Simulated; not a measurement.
Computed with an electronic-structure code, DFT PBE, scalar-relativistic, plane waves, PAW. All cells share a 420 eV cutoff and Γ-centred k meshes spaced at most about 0.3 Å⁻¹ (about 0.25 or finer for metals, 2π included). No spin polarisation.

The zero of energy is the elements' standard structures at the same level; no fitted shifts are applied.

Temperature and zero-point effects are left out. Only the structures computed here compete, so a lower one can exist. No dispersion correction is applied, so the spacing and binding between layers, chains or molecules are poorly described. These runs have no spin–orbit coupling, which can matter for Te. The reference forms of S and Te are held partly by dispersion forces, which this level lacks.

A search for In₄TeS gave 4 distinct relaxed structures. Coordination counts S or Te atoms around In (for each partner element, those within 1.25 times its shortest distance or 1.15 times the sum of covalent radii, where it is the nearest in units of that sum or under 1.3; the shortest distance is added where it exceeds 1.18 times the sum of covalent radii; a slash parts the counts of unlike sites). Cells relaxed within their symmetry can be saddle points.

Task: What is the best candidate for In₄TeS?

Result: The one with space group P4/mmm (No. 123), reached from: Ti4CuAg type (P4/mmm). It has a = 3.759 Å, c = 11.893 Å, 28.0 Å³/atom, no gap on the mesh. In on its first site has 4 Te at 3.27 Å, 9 In at 3.61–3.81 Å and 1 S at 4.04 Å; In on its second site has 4 S at 3.10 Å, 1 In at 3.18 Å and 8 In at 3.61–3.76 Å; around Te lie 8 In at 3.27 Å and 4 Te at 3.76 Å; S has 8 In at 3.10 Å, 4 S at 3.76 Å and 2 In at 4.04 Å. Its energy over the elements is −0.13 eV/atom. Whether it is stable depends on the other phases of the system, which aren't compared here. An observed structure of this formula, if there is one, may be missing.

```cif
data_structure
_symmetry_space_group_name_H-M 'P4/mmm'
_symmetry_Int_Tables_number 123
_cell_length_a 3.7594
_cell_length_b 3.7594
_cell_length_c 11.8925
_cell_angle_alpha 90.000
_cell_angle_beta 90.000
_cell_angle_gamma 90.000
_cell_volume 168.08
loop_
_atom_site_label
_atom_site_type_symbol
_atom_site_symmetry_multiplicity
_atom_site_Wyckoff_symbol
_atom_site_fract_x
_atom_site_fract_y
_atom_site_fract_z
_atom_site_occupancy
In1 In 2 h 0.50000 0.50000 0.16029 1
In2 In 2 g 0.00000 0.00000 0.63388 1
Te1 Te 1 a 0.00000 0.00000 0.00000 1
S1 S 1 d 0.50000 0.50000 0.50000 1
```

Task: How much higher is the P-6m2 structure with 52.2 Å³/atom and coordination In 1/2 from 3.1 Å (reached from: random cell)?

Result: 0.46 eV/atom. It has no gap on its mesh.

Task: How much higher is the P4/mmm structure with 30.9 Å³/atom and coordination In 4 from 3.1 Å (reached from: random cell)?

Result: 40 meV/atom. It has no gap on its mesh.
